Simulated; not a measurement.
## Kick test of a cell of TaAl₃

The structure comes from a generated guess, relaxed at this level; another structure or a mixture of phases may lie lower.

All numbers below come from DFT PBE, scalar-relativistic, plane waves, PAW. Cutoff 420 eV; k points 6×6×6 on the computed 8-atom cell (Γ-centred); Gaussian smearing, width 0.10 eV; no spin polarisation.

The cell below (8 atoms, space group Fd-3m (No. 227)) is relaxed within its symmetry.

```cif
data_structure
_symmetry_space_group_name_H-M 'P 1'
_symmetry_Int_Tables_number 1
_cell_length_a 7.5795
_cell_length_b 7.5795
_cell_length_c 7.5795
_cell_angle_alpha 60.000
_cell_angle_beta 60.000
_cell_angle_gamma 60.000
_cell_volume 307.90
loop_
_atom_site_label
_atom_site_type_symbol
_atom_site_fract_x
_atom_site_fract_y
_atom_site_fract_z
_atom_site_occupancy
Ta1 Ta 0.00000 0.00000 0.00000 1
Ta2 Ta 0.25000 0.25000 0.25000 1
Al1 Al 0.62500 0.62500 0.62500 1
Al2 Al 0.62500 0.62500 0.12500 1
Al3 Al 0.62500 0.12500 0.62500 1
Al4 Al 0.12500 0.62500 0.62500 1
Al5 Al 0.50000 0.50000 0.50000 1
Al6 Al 0.75000 0.75000 0.75000 1
```

For the test it was strained at random (σ = 1.5 % a component), the atoms were moved at random (σ = 0.15 Å), and all was relaxed again on a coarse 4×4×4 mesh (in the run’s order of axes) with 0.20 eV smearing, with no symmetry imposed.

These runs have no spin–orbit coupling, which can matter for Ta. The cell is a metal run without spin; a magnetic state may lie lower.

Problem. Is the structure stable against such a distortion?

Solution. It doesn't return. The energy falls by 3037 meV/atom on that mesh, the volume changes by -57.6 %, and the end has space group Fmmm (No. 69) at a loose tolerance. Relaxed again on a 10×10×10 mesh with 0.10 eV smearing, the new structure lies 3033 meV/atom below the first (mesh in the axes of the run's cell; the cell below is made exact in the group named). Space group Fmmm (No. 69), orthorhombic, a = 5.430 Å, b = 8.490 Å, c = 11.344 Å. Ta has 11 Al at 2.71–2.90 Å and 1 Ta at 2.87 Å; around Al on a site of symmetry 2/m lie 8 Al at 2.71–2.91 Å and 4 Ta at 2.90 Å; around Al on a site of symmetry mm2 lie 3 Ta at 2.71–2.78 Å and 9 Al at 2.87–2.91 Å; Al on a site of symmetry 222 is surrounded by 8 Al at 2.71–2.87 Å and 4 Ta at 2.88 Å.

```
Ta Al
1.0
     0.00000    4.24495    5.67196
     2.71486    0.00000    5.67196
     2.71486    4.24495    0.00000
Ta Al
2 6
Direct
  0.37335 0.37335 0.62665
  0.62665 0.62665 0.37335
  0.00000 0.00000 0.50000
  0.87168 0.87168 0.12832
  0.25000 0.25000 0.25000
  0.50000 0.50000 0.00000
  0.75000 0.75000 0.75000
  0.12832 0.12832 0.87168
```

Wall times with 8 atoms in the input, where recorded: PBE single point, 3.2 s; PBE cell relaxation (3 runs), 11 s to 8.2 min each. They ran on one thread of Intel Xeon 6975P-C (Granite Rapids). Launch command: `dft run input.yaml --threads 1 --pin off --max-ram 2560MiB --backend cpu --events-out ev --progress --plain --runs-dir out`. The times give a sense of scale, and aren't a controlled comparison. The hosts were shared with other jobs. The program was a development build.
